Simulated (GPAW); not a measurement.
Set up this calculation in GPAW 26.7.0, as an ASE script.

```
Task                : single point
Functional          : PBE
Potentials or basis : GPAW PAW data sets (gpaw-data 1.2.1)
Cutoff              : 600 eV
Basis               : pw
k mesh              : 7 × 7 × 7
Occupations         : fermi-dirac, width 0.05 eV
Spin                : no spin polarisation
Maxiter             : 150
```

The structure of CsRe lies in CsRe.xyz:

```xyz
2
Lattice="-0.0684460478 3.4223023900 3.4223023900 3.4223023900 -0.0684460478 3.4223023900 3.3538563422 3.3538563422 0.0000000000" Properties=species:S:1:pos:R:3 pbc="T T T"
Cs     1.6769281711      1.6769281711      1.7111511950
Re     3.3538563422      3.3538563422      3.4223023900
```

The cell was built by a generator and needn't be a form met in nature.

The cell isn't the ideal one: strain = -0.04.

One way to write it, as run:

run.py

```python
from ase.dft.bandgap import bandgap
from ase.io import read, write
from ase.units import GPa
from gpaw import GPAW, PW

atoms = read('CsRe.xyz')

calc = GPAW(mode=PW(600),
            xc='PBE',
            kpts={'size': (7, 7, 7), 'gamma': True},
            occupations={'name': 'fermi-dirac', 'width': 0.05},
            nbands=22,
            convergence={'density': 1e-05, 'energy': 1e-05},
            maxiter=150,
            txt='gpaw.txt')
atoms.calc = calc
energy = atoms.get_potential_energy()
forces = atoms.get_forces()
stress = atoms.get_stress()
calc.write('gs.gpw')
write('result.traj', atoms)
print(f'Energy: {energy:.6f} eV')
print('Forces (eV/A):')
print(forces.round(4))
print('Stress (GPa):', (stress / GPa).round(3))
print('Fermi level:', round(calc.get_fermi_level(), 4), 'eV')
print(f'Gap: {bandgap(calc)[0]:.4f} eV, direct: {bandgap(calc, direct=True)[0]:.4f} eV')
```

Potentials or basis: GPAW PAW data sets (gpaw-data 1.2.1), pw.

Command:

```sh
$ OMP_NUM_THREADS=1 python run.py
```

It gave:

| Property | Result |
| --- | --- |
| Pressure | -1.1 GPa |
| Largest force | 0.049 eV/Å |
| Band gap on the k mesh | none (metal or under the smearing width) |

Caveat: the density grid can change from cell to cell, which puts small steps into energies and stress.

Wall time 72 s on 1 thread of Arm Neoverse V2 (shared host), peak memory 0.25 GiB.
